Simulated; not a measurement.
**Trial structures of SrZrBr₆**

SrZrBr₆ was placed in 8 structures, borrowed from other compounds or built from prototypes, and relaxed with PBEsol and then r2SCAN+rVV10, symmetry kept. Energies are static, from a final single point; gaps are the least over its mesh and special points. Computed values alone, no measurements; non-magnetic cells, some hypothetical.

```
                 start  ends in  volume (Å³/atom)  energy, r2SCAN+rVV10 (meV/atom)  gap, r2SCAN+rVV10 (eV)    shaken (PBEsol)
 BaTiF6 type (No. 166)     R-3m             31.53                              105                    2.36      falls 102 meV
 MgTiF6 type (No. 148)      R-3             32.90                                0                    3.10  returns (8 atoms)
TaNbAl6 type (No. 123)   P4/mmm             25.12                              644                    0.28      falls 490 meV
 LaAlH6 type (No. 166)     R-3m             31.54                              105                    2.36      falls 102 meV
 MgZrF6 type (No. 225)    Fm-3m             44.49                              111                    2.89       falls 62 meV
    MoWO6 type (No. 8)     Amm2             46.93                              239                    1.25       falls 39 meV
   CuSnF6 type (No. 2)      R-3             32.90                                0                    3.10  returns (8 atoms)
  KCrF6 type (No. 148)      R-3             34.62                               30                    2.71  returns (8 atoms)
```
Energies count from the lowest cell; the last column tells what a randomly displaced small cell does when relaxed without symmetry, which tests only the distortions that fit it.

Of the symmetric cells the lowest is the one started from MgTiF6 type (No. 148), which ends in R-3 (No. 148), 30 meV an atom below the next (KCrF6 type (No. 148)). With PBEsol some shaken cells land within 15 meV an atom of the lowest symmetric one. Other structures, not tried here, could lie lower.

The start from CuSnF6 type (No. 2) relaxes into the same structure as MgTiF6 type (No. 148). The start from LaAlH6 type (No. 166) relaxes into the same structure as BaTiF6 type (No. 166). The cells shaken are PBEsol's, whose volumes can differ from those tabled by ten per cent. The falls are PBEsol's, in meV an atom on the shaken cell's own mesh; a cell that falls isn't a minimum, and its place in the table may change once it distorts.

The cells in order of energy (the first three):
- MgTiF6 type (No. 148): R-3, 32.90 Å³ an atom. Sr has 6 Br at 3.05 Å; Zr has 6 Br at 2.63 Å; Br has 1 Zr at 2.63 Å and 1 Sr at 3.05 Å.
- KCrF6 type (No. 148): R-3, 34.62 Å³ an atom. Sr is surrounded by 6 Br at 3.10 Å; Zr is surrounded by 6 Br at 2.64 Å; Br is surrounded by 1 Zr at 2.64 Å and 1 Sr at 3.10 Å.
- BaTiF6 type (No. 166): R-3m, 31.53 Å³ an atom. Sr is surrounded by 12 Br at 3.59–3.62 Å; Zr is surrounded by 6 Br at 2.60 Å; Br is surrounded by 1 Zr at 2.60 Å and 2 Sr at 3.59–3.62 Å.

The lowest symmetric cell:
```
CELL_PARAMETERS angstrom
3.44773 1.99055 6.39184
-3.44773 1.99055 6.39184
0.00000 -3.98110 6.39184
ATOMIC_POSITIONS crystal
Sr 0.50000 0.50000 0.50000
Zr 0.00000 0.00000 0.00000
Br 0.59347 0.95376 0.21826
Br 0.95376 0.21826 0.59347
Br 0.78174 0.40653 0.04624
Br 0.04624 0.78174 0.40653
Br 0.40653 0.04624 0.78174
Br 0.21826 0.59347 0.95376
```

Spin-orbit coupling is left out.

For some runs the program warns that the potential is rough where the density is thin, which bears on the empty states there.

Wall-clock times with 8 atoms in the input: r2SCAN+rVV10 single point (8 runs), 14 s to 1.8 min each; PBEsol relaxation (16 runs), 13 s to 4.2 min each; r2SCAN+rVV10 relaxation (8 runs), 40 s to 5.7 min each. They ran on 4 threads of various Arm Neoverse processors. Launch command: `dft run input.yaml --threads 4 --pin off --max-ram 4608MiB --backend cpu --events-out ev --progress --plain --runs-dir out`. The times give a sense of scale, and aren't a controlled comparison. The hosts were shared, and the program was a development build.
